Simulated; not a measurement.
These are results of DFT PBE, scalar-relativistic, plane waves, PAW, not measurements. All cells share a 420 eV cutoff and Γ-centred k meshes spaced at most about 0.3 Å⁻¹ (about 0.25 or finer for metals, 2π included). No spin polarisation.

Each guess is relaxed in cell and atoms at zero pressure, on a coarse mesh first where it starts far from rest and then on a converged one. The steps can't lower the symmetry of the start, but it can rise. Energies are static (0 K, no zero-point motion).

Two unrelaxed guesses for ScSiS₄:

A.

```
CELL_PARAMETERS angstrom
3.93604 0.00000 0.00000
0.00000 3.93604 0.00000
0.00000 0.00000 6.69271
ATOMIC_POSITIONS crystal
Sc 0.50000 0.50000 0.50000
Si 0.00000 0.00000 0.00000
S 0.00000 0.00000 0.60533
S 0.50000 0.50000 0.10567
S 0.50000 0.50000 0.89433
S 0.00000 0.00000 0.39467
```

B.

```
CELL_PARAMETERS angstrom
0.00000 3.95524 3.95524
3.95524 0.00000 3.95524
3.95524 3.95524 0.00000
ATOMIC_POSITIONS crystal
Sc 0.00000 0.00000 0.00000
Si 0.75000 0.75000 0.75000
S 0.87325 0.37558 0.37558
S 0.37558 0.37558 0.37558
S 0.37558 0.87325 0.37558
S 0.37558 0.37558 0.87325
```

Question: Which guess leads to the lower structure, and by how much?

Answer: A ends lower, by 0.87 eV/atom. A: P4/mmm at 17.3 Å³/atom → P4/mmm at 21.3 Å³/atom; B: F-43m at 20.6 Å³/atom → F-43m at 17.3 Å³/atom. Counting S atoms around Sc and Si (those within 1.25 times the shortest such distance or 1.15 times the sum of covalent radii, 1.27 where that leaves under three; the shortest distance is added where it exceeds 1.18 times the sum of covalent radii), the end of A has Sc 8, Si 8 from 2.6 Å and the end of B has Sc 12, Si 12 from 3.1 Å. The end of A holds S–S pairs (shortest 2.12 Å); in the end of B the shortest S–S distance is 2.62 Å, near bonding range too. End of A. Conventional cell: a = 3.408 Å, c = 11.020 Å. Sc has 8 S at 2.76 Å and 4 Sc at 3.41 Å; Si is surrounded by 8 S at 2.63 Å; S on its first site has 1 S at 2.69 Å and 4 Sc at 2.76 Å; 1 more site not described. End of B. Conventional cell: a = 7.461 Å. Sc has 12 S at 3.09 Å and 4 Si at 3.23 Å; Si is surrounded by 12 S at 3.10 Å and 4 Sc at 3.23 Å; S is surrounded by 6 S at 2.62–2.65 Å, 3 Sc at 3.09 Å and 3 Si at 3.10 Å.

Ends held by symmetry can be saddle points. Neither end is the lowest form computed: that has space group P4mm (No. 99) and lies 57 meV/atom below the better end. No dispersion correction is applied, so the spacing and binding between layers, chains or molecules are poorly described (P4/mmm), and this can change margins and order among such cells. In P4/mmm, F-43m an odd number of electrons in the primitive cell allows no gap without spin; a larger cell or a magnetic state could open one. A magnetic state wasn't ruled out in cells without spin, among them P4/mmm, F-43m. Some types were kept out of the candidates beforehand, so the set may lack a known form.
